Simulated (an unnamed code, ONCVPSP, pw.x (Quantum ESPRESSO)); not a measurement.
**Ra (Z = 88): does the ONCV potential hold in the solid?**

| Quantity | Value |
| --- | --- |
| Element | Ra (Z = 88) |
| Generator | ONCVPSP 4.0.1.1 (patched build) |
| Type | optimised norm-conserving Vanderbilt (ONCV) |
| Functional | PBEsol |
| Relativity | scalar-relativistic |
| Frozen core | [Xe] 4f14 5d10 |
| Valence charge | 10 |
| Reference configuration | 6s2 6p6 7s2 |
| Partial waves | 6s+7s: rc 2.75 bohr, ncon 3, nbas 6, qcut 3.6 1/bohr, 2 projectors; 6p: rc 3.40 bohr, ncon 4, nbas 8, qcut 5 1/bohr, 1 projector; d scattering state at 0.06 Ha: rc 3.10 bohr, ncon 4, nbas 7, qcut 2.7 1/bohr, 2 projectors, debl 3.5 Ha; f scattering state at 0.05 Ha: rc 2.85 bohr, ncon 4, nbas 8, qcut 4.3 1/bohr, 2 projectors, debl 2.1 Ha |
| Local potential | polynomial inside 2.55 bohr (lpopt 5, dvloc0 4 Ha) |
| Core correction | none |

In the d channel the program set the typed energies aside and used 0.050, 3.550 Ha.

Crystal test: bcc Ra in pw.x 7.5, no spin, 9³ k-points, Fermi–Dirac smearing 0.01 Ry, cutoffs 35/140 Ry. The lattice is a test structure that the element need not adopt, and mesh and smearing are coarse.

pw.x input:

```
&control
  calculation='scf', prefix='x', pseudo_dir='./', outdir='./tmp', tstress=.true., disk_io='none'
/
&system
  ibrav=0, nat=1, ntyp=1, ecutwfc=35, ecutrho=140, nbnd=12,
  occupations='smearing', smearing='fd', degauss=0.01
/
&electrons
  conv_thr=1e-09, mixing_beta=0.4, electron_maxstep=70
/
ATOMIC_SPECIES
Ra 1.0 Ra.UPF
CELL_PARAMETERS angstrom
  -2.57420247 2.57420247 2.57420247
  2.57420247 -2.57420247 2.57420247
  2.57420247 2.57420247 -2.57420247
ATOMIC_POSITIONS crystal
Ra 0.0000 0.0000 0.0000
K_POINTS automatic
9 9 9 0 0 0
```

```bash
pw.x < Ra.scf.in > Ra.scf.out
```

**Question.** How does the run end?

**Answer.** It converges; the pressure is -0.37 GPa against -0.37 GPa from all-electron LAPW.  The log shows:

```
     Exchange-correlation= PBESOL
     number of k points=    35  Fermi-Dirac smearing, width (Ry)=  0.0100
     iteration #  1     ecut=    35.00 Ry     beta= 0.40
     c_bands:  1 eigenvalues not converged
     c_bands:  1 eigenvalues not converged
     c_bands:  1 eigenvalues not converged
     total energy              =     -49.13532899 Ry
     estimated scf accuracy    <       0.00161510 Ry
     iteration #  2     ecut=    35.00 Ry     beta= 0.40
     total energy              =     -49.13537883 Ry
     estimated scf accuracy    <       0.00032407 Ry
     iteration #  3     ecut=    35.00 Ry     beta= 0.40
     c_bands:  1 eigenvalues not converged
     [... 1 repeated lines left out ...]
     total energy              =     -49.13543096 Ry
     estimated scf accuracy    <       0.00002480 Ry
     iteration #  4     ecut=    35.00 Ry     beta= 0.40
     total energy              =     -49.13543309 Ry
     estimated scf accuracy    <       0.00000013 Ry
     iteration #  5     ecut=    35.00 Ry     beta= 0.40
     total energy              =     -49.13543345 Ry
     estimated scf accuracy    <       0.00000001 Ry
     iteration #  6     ecut=    35.00 Ry     beta= 0.40
     total energy              =     -49.13543345 Ry
     estimated scf accuracy    <       0.00000004 Ry
     iteration #  7     ecut=    35.00 Ry     beta= 0.40
     the Fermi energy is     5.9292 ev
!    total energy              =     -49.13543345 Ry
     estimated scf accuracy    <          3.9E-11 Ry
     smearing contrib. (-TS)   =      -0.00515992 Ry
     The total energy is F=E-TS. E is the sum of the following terms:
     one-electron contribution =     -12.81908245 Ry
     hartree contribution      =       7.90513481 Ry
     xc contribution           =      -6.81057726 Ry
     ewald contribution        =     -37.40574863 Ry
     convergence has been achieved in   7 iterations
          total   stress  (Ry/bohr**3)                   (kbar)     P=       -3.73
     Message from routine punch:
     Nothing written, as per user request (disk_io='none')
```

One of the runs behind this, made with ONCVPSP, took 8 s of wall time on one thread of Arm Neoverse N1. Launch command: `oncvpsp.x < Ra.dat > Ra.out`. The host was shared, so the time is rough.
